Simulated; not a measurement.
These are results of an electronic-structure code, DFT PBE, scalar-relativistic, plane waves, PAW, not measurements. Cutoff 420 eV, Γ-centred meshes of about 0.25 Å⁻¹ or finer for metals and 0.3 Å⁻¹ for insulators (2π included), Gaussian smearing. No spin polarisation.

All energies are static (0 K, no zero-point motion).

Compare these two cells of Mg2BeS3, each relaxed at this level.

A.

```
Mg Be S
1.0
     3.30337   -5.80728    0.00000
     3.30337    5.80728    0.00000
    -2.02168    0.00000    6.21046
Mg Be S
4 2 6
Direct
  0.41407 0.58347 0.50022
  0.58347 0.41407 0.00022
  0.24225 0.75859 0.99939
  0.75859 0.24225 0.49939
  0.91963 0.07431 0.99489
  0.07431 0.91963 0.49489
  0.04018 0.17156 0.34609
  0.57256 0.74333 0.89270
  0.17156 0.04018 0.84609
  0.74333 0.57256 0.39270
  0.34535 0.88471 0.39171
  0.88471 0.34535 0.89171
```

B.

```
Mg Be S
1.0
     3.66472    0.00000    0.00000
    -1.83236    3.17374    0.00000
     0.00000    0.00000   17.96065
Mg Be S
4 2 6
Cartesian
  0.0000 2.1158 10.5812
  0.0000 0.0000 4.6753
  1.8324 1.0579 1.6009
  0.0000 0.0000 13.6556
  1.8324 1.0579 7.8769
  0.0000 2.1158 16.8573
  1.8324 1.0579 5.8939
  0.0000 0.0000 8.7260
  0.0000 2.1158 2.9096
  0.0000 2.1158 14.8743
  0.0000 0.0000 17.7063
  1.8324 1.0579 11.8899
```

Question: Which is lower in energy, and by how much?

Answer: A is lower, by 82 meV/atom. A has Mg and Be ordered on zinc blende sites, space group Cc (No. 9), 19.9 Å³/atom and a gap of 3.44 eV on its mesh; B has space group P6_3mc (No. 186), 17.4 Å³/atom and a gap of 2.37 eV. Counting S atoms around Be and Mg (those within 1.25 times the shortest such distance or 1.15 times the sum of covalent radii, 1.27 where that leaves under three; a plus sign parts nearer from farther groups), A has Mg 4, Be 4 and B has Mg 3+3, Be 1+3. The lower one is the more open, so pressure narrows the difference. Both come from trial cells of a structure search, whose lowest cell (Cmc2_1, 19.8 Å³/atom) lies 19 meV/atom below the lower of the two.

Kohn–Sham gaps at this level usually fall short of measured ones. With atoms moved at random, A came back. B had no clear such test and can be a saddle point. Some structure types and database cells were kept out of the candidates from the start, so a known form may be missing.

Run times: 3 of the runs behind this (PBE cell relaxation; inputs of 12 atoms) took 91 s to 2.6 min of wall time each, on one thread of Intel Xeon Platinum 8259CL (Skylake/Cascade Lake). Launch command: `dft run input.yaml --threads 1 --pin off --max-ram 2560MiB --backend cpu --events-out ev --progress --plain --runs-dir out`. The hosts were shared, so the times are rough. The program was a development build.
